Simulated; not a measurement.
Theory: DFT PBE, scalar-relativistic, plane waves, PAW. Each cell gets a short relaxation within its symmetry: 420 eV, a coarse mesh through Γ, smearing of 0.15 eV, at most 16 steps to 0.08 eV/Å and 0.8 GPa. No spin polarisation. Energies are free energies per atom, good to about 0.1 eV/atom between metallic cells, end volumes are rough, and groups of ends are read at 0.1 Å.

Two unrelaxed guesses for Cs₃Tl₃N₂:

A.

```xyz
8
Lattice="5.0905 0.0000 0.0000 0.0000 5.1031 0.0000 0.0000 0.0000 10.1697" Properties=species:S:1:pos:R:3 pbc="T T T"
Cs    0.0000    2.5515    5.0848
Cs    2.5452    0.0000    0.0000
Cs    2.5452    0.0000    5.0848
Tl    2.5452    2.5515    7.6351
Tl    2.5452    2.5515    2.5345
Tl    0.0000    2.5515    0.0000
N     0.0000    0.0000    7.6105
N     0.0000    0.0000    2.5592
```

B.

```xyz
8
Lattice="4.0432 2.3343 5.1819 -4.0432 2.3343 5.1819 0.0000 -4.6687 5.1819" Properties=species:S:1:pos:R:3 pbc="T T T"
Cs    0.0000    2.3343    5.1819
Cs   -2.0216   -1.1672    5.1819
Cs    2.0216   -1.1672    5.1819
Tl    0.0000   -2.3343    2.5910
Tl    2.0216    1.1672    2.5910
Tl   -2.0216    1.1672    2.5910
N     0.0000    0.0000    6.9015
N     0.0000    0.0000    8.6443
```

Question: Compare their energies before and after the relaxation.

Answer: As given, B is lower by 0.24 eV/atom. Relaxed, B is lower by 0.82 eV/atom, so the order holds. A goes from Pmmm at 33.0 Å³/atom to Pmmm at 31.4 Å³/atom and gains 0.07 eV/atom. B goes from R-3m at 36.7 Å³/atom to R-3m at 42.9 Å³/atom and gains 0.64 eV/atom. The closest pair in A goes from Cs–N at 3.59 Å to Tl–Tl at 3.18 Å. The closest pair in B goes from N–N at 1.74 Å to N–N at 1.13 Å. At the end: counting Cs or Tl atoms around N (for each partner element, those within 1.25 times its shortest distance or 1.15 times the sum of covalent radii, where it is the nearest in units of that sum or under 1.3), A has N 6 and B has N 3. B holds N–N pairs as short as in free N₂ molecules (shortest 1.13 Å); in A the shortest N–N distance is 4.59 Å.

Spin–orbit coupling, which can matter for Tl, is left out.

Time and hardware: of two of the runs behind this (PBE cell relaxation; inputs of 8 atoms), the shorter took 31 s of wall time and the longer 53 s, on one thread of Arm Neoverse V1. Launch command: `dft run input.yaml --threads 1 --pin off --max-ram 2560MiB --backend cpu --events-out ev --progress --plain --runs-dir out`. The hosts were shared, and the program was a development build.
